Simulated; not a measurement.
Theory: DFT PBE, scalar-relativistic, plane waves, PAW. Settings: cutoff 420 eV, Γ-centred meshes spaced at most about 0.3 Å⁻¹, and about 0.25 Å⁻¹ or finer for metals (2π included), Gaussian smearing. No spin polarisation.

All energies are static (0 K, no zero-point motion).

**Question.** Which of these relaxed structures of BiSbS₄ is the lowest in energy?
A.

Space group P-3m1 (No. 164). a = 3.818 Å, b = 3.818 Å, c = 12.981 Å, α = 90.00°, β = 90.00°, γ = 120.00°
| atom | site | symmetry | x | y | z |
| --- | --- | --- | --- | --- | --- |
| Sb | 1b | -3m. | 0.0000 | 0.0000 | 0.5000 |
| Bi | 1a | -3m. | 0.0000 | 0.0000 | 0.0000 |
| S | 2d | 3m. | 0.6667 | 0.3333 | 0.6167 |
| S | 2d | 3m. | 0.6667 | 0.3333 | 0.1266 |

B.

Space group P2/m (No. 10). a = 6.722 Å, b = 3.816 Å, c = 6.816 Å, α = 90.00°, β = 92.10°, γ = 90.00°
```
atom  site  symmetry       x       y       z
  Sb    1f       2/m  0.0000  0.5000  0.5000
  Bi    1a       2/m  0.0000  0.0000  0.0000
   S    2m         m  0.7770  0.0000  0.6361
   S    2n         m  0.2273  0.5000  0.7998
```

C.

Space group P2/c (No. 13). a = 6.378 Å, b = 6.970 Å, c = 6.806 Å, α = 90.00°, β = 99.50°, γ = 90.00°
```tsv
atom	site	symmetry	x	y	z
Sb	2e	2	0.0000	0.8510	0.7500
Bi	2f	2	0.5000	0.6858	0.2500
S	4g	1	0.7616	0.5774	0.5958
S	4g	1	0.2359	0.9133	0.4819
```

**Answer.** B. The next of these, A, lies 66 meV/atom higher. Counting S atoms around Bi and Sb (those within 1.25 times the shortest such distance or 1.15 times the sum of covalent radii, 1.27 where that leaves under three): B has Bi 6, Sb 6; A has Bi 6, Sb 6; C has Bi 6, Sb 6. All come from invented guesses.

For metals, differences of a few meV/atom aren't resolved. No dispersion correction is applied, so the spacing and binding between layers, chains or molecules are poorly described (P2/m, P-3m1), and this can change margins and order among such cells. Spin–orbit coupling, which can matter for Bi and Sb, is left out. Cells relaxed within their symmetry can be saddle points. Some types were kept out of the candidates beforehand, so the set may lack a known form.
